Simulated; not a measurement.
**Notes on AlHO$_{2}$**

```yaml
crystal:
  lattice:
    - [4.75516, 0.00000, 0.00000]
    - [0.00000, 4.12234, 0.00000]
    - [0.00000, 0.00000, 2.95615]
  atoms:
    - { symbol: H, position: [0.52000, 0.21300, 0.00000] }
    - { symbol: H, position: [0.02000, 0.78700, 0.50000] }
    - { symbol: O, position: [0.63600, 0.01800, 0.00000] }
    - { symbol: O, position: [0.13600, 0.98200, 0.50000] }
    - { symbol: O, position: [0.36200, 0.47800, 0.00000] }
    - { symbol: O, position: [0.86200, 0.52200, 0.50000] }
    - { symbol: Al, position: [0.00000, 0.26438, 0.00000] }
    - { symbol: Al, position: [0.50000, 0.73562, 0.50000] }
```

The numbers come from plane-wave PAW DFT: PBE, no spin polarisation, 420 eV, 6×6×9 Γ-centred k points, fermi-dirac occupations (width 0.1 eV). Nothing was relaxed.

Problem. Is there a gap, and of what kind?

Solution. The gap is 5.44 eV, direct at the points sampled.

Problem. Which element gives electrons and which takes them?

Solution. Bader charges in e: Al +2.54, H +0.65, O -1.62 to -1.57. In the mean Al gives up most and O takes most.

Problem. Is it stable against the elements?

Solution. -2.16 eV an atom against the elements' usual phases (free molecules for gases, crystals otherwise, with no correction for O₂ or N₂), so it is bound against them; other compounds may still compete. Relaxing would lower it.

Problem. What does the stress say?

Solution. The pressure is 5.8 GPa (compression positive), so with the atoms held at these fractions the cell would first expand; the forces are large, so a full relaxation may end otherwise. The principal stresses -13.1, 6.7, 23.9 GPa differ, so its shape would change too.

Problem. Where is the largest force?

Solution. The largest is on O3 (and as large on other atoms): 4.29 eV/Å, components (2.55, -3.46, 0.00). It makes 178° with the line to a nearest neighbour, H1 at 0.97 Å, pointing away from it.

Problem. What is the character of the valence top and the conduction bottom?

Solution. Within 0.7 eV of the edges, the states project mainly on O p (97 %) below the gap and on Al s (44 %) and O s (37 %) above it.

Origin: a known structure type with other elements, at an estimated volume, so it need not be a known compound. Caveats: atoms or cell far from equilibrium.

The run behind this (8 atoms in its input) needed 1.7 min (wall time) on one thread (processor not recorded). The program was a development build.
